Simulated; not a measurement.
Theory: DFT PBE, scalar-relativistic, plane waves, PAW. Cutoff 420 eV, Γ-centred meshes of about 0.25 Å⁻¹ or finer for metals and 0.3 Å⁻¹ for insulators (2π included), Gaussian smearing. No spin polarisation.

Relaxed structures of LaPSe4, with energies over the first row. Coordination counts Se atoms around La and P (those within 1.25 times the shortest such distance or 1.15 times the sum of covalent radii; a plus sign parts nearer from farther groups).

| # | form | sites | V (Å³/atom) | coordination | ΔE (meV/atom) |
| --- | --- | --- | --- | --- | --- |
| 1 | Cmcm | La 4c; P 4c; Se 8g, 8f | 30.0 | La 8, P 4 | 0 |
| 2 | I-4 | La 2a; P 2d; Se 8g | 28.5 | La 4+4, P 4 | 44 |

A further structure, relaxed alike:

```cif
data_structure
_symmetry_space_group_name_H-M 'I222'
_symmetry_Int_Tables_number 23
_cell_length_a 6.1253
_cell_length_b 7.2010
_cell_length_c 7.6563
_cell_angle_alpha 90.000
_cell_angle_beta 90.000
_cell_angle_gamma 90.000
_cell_volume 337.71
loop_
_atom_site_label
_atom_site_type_symbol
_atom_site_symmetry_multiplicity
_atom_site_Wyckoff_symbol
_atom_site_fract_x
_atom_site_fract_y
_atom_site_fract_z
_atom_site_occupancy
La1 La 2 a 0.00000 0.00000 0.00000 1
P1 P 2 c 0.00000 0.00000 0.50000 1
Se1 Se 8 k 0.21594 0.16916 0.67310 1
```

Question: Where does it fall in the ranking, and at what energy?

Answer: It is the lowest, 14 meV/atom below row 1, with space group I222 (No. 23) and 28.1 Å³/atom. Counting Se atoms around La and P, this cell and row 1 both have La 8, P 4. La has 8 Se at 3.08–3.23 Å and 2 P at 3.83 Å; P is surrounded by 4 Se at 2.23 Å and 2 La at 3.83 Å; Se has 1 P at 2.23 Å and 2 La at 3.08–3.23 Å.

With atoms moved at random, row 2 came back. Row 1 and the further cell had no clear such test and can be saddle points. Some candidate types were left out of the draw beforehand, so a known form may be missing.

Time and hardware: 3 of the runs behind this (PBE cell relaxation; inputs of 6 to 12 atoms) took 4.5 to 14 min of wall time each, on one thread of Intel Xeon at 2.5 GHz (Skylake/Cascade Lake). Launch command: `dft run input.yaml --threads 1 --pin off --max-ram 2560MiB --backend cpu --events-out ev --progress --plain --runs-dir out`. The hosts were shared, and the program was a development build.
